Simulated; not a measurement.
Start of a relaxation of AlB2N3:

```
Al B N
1.0
     4.15858    0.00000    0.00000
    -2.07929    3.60143    0.00000
     0.00000    0.00000    4.50237
Al B N
1 2 3
Cartesian
  0.0000 0.0000 2.2512
  0.0000 2.4010 2.2512
  2.0793 1.2005 2.2512
  2.0793 0.0000 0.0000
  -1.0396 1.8007 0.0000
  1.0396 1.8007 0.0000
```

Theory: DFT PBE, scalar-relativistic, plane waves, PAW. Cutoff 420 eV, Gaussian smearing, Γ-centred meshes. Cell and atoms relax first on a coarse mesh and then on a finer one. In between, the cell is made exact in the group found at 0.06 Å. In metals the finer mesh still leaves noise of several meV/atom or more. The steps can't lower the symmetry of their start. No spin polarisation in the relaxation; trial moments died out in a coarse test.

A guess keeps its type if space group and coordination stay and the shape of the cell changes little (axis ratios within about 15 %, angles within 6°); the volume may change.

Q: Does this structure survive the relaxation?

A: It keeps its type. The symmetry stays P6/mmm (No. 191). The volume per atom shrinks by 22.6 %, from 11.2 to 8.7 Å³. The shortest distance goes from 2.08 Å (N–N) to 1.92 Å (N–N). The ratio c/a of the conventional cell changes by a factor of 0.98. Counting neighbours within 15 % of an atom's shortest distance, the start has Al 6, B 12, N 4 and the end Al 6, B 12, N 4.

The last run used a 12×12×10 mesh (in the run's order of axes) for its 6-atom cell and Gaussian smearing of 0.10 eV. No dispersion correction is applied, so the spacing and binding between layers, chains or molecules are poorly described. A structure relaxed within its symmetry needn't be a true minimum. Another cell of AlB2N3 relaxed alike, in Cmmm, lies 2.88 eV/atom lower, so this cell isn't the stable form at this level.

Wall times with 6 atoms in the input, where recorded: PBE single point (3 runs), 1.8 to 7.8 s each; PBE cell relaxation (3 runs), 18 to 81 s each. They ran on one thread of Arm Neoverse V2. Launch command: `dft run input.yaml --threads 1 --pin off --max-ram 2560MiB --backend cpu --events-out ev --progress --plain --runs-dir out`. The times give a sense of scale, and aren't a controlled comparison. The hosts were shared, so the times are rough. The program was a development build.
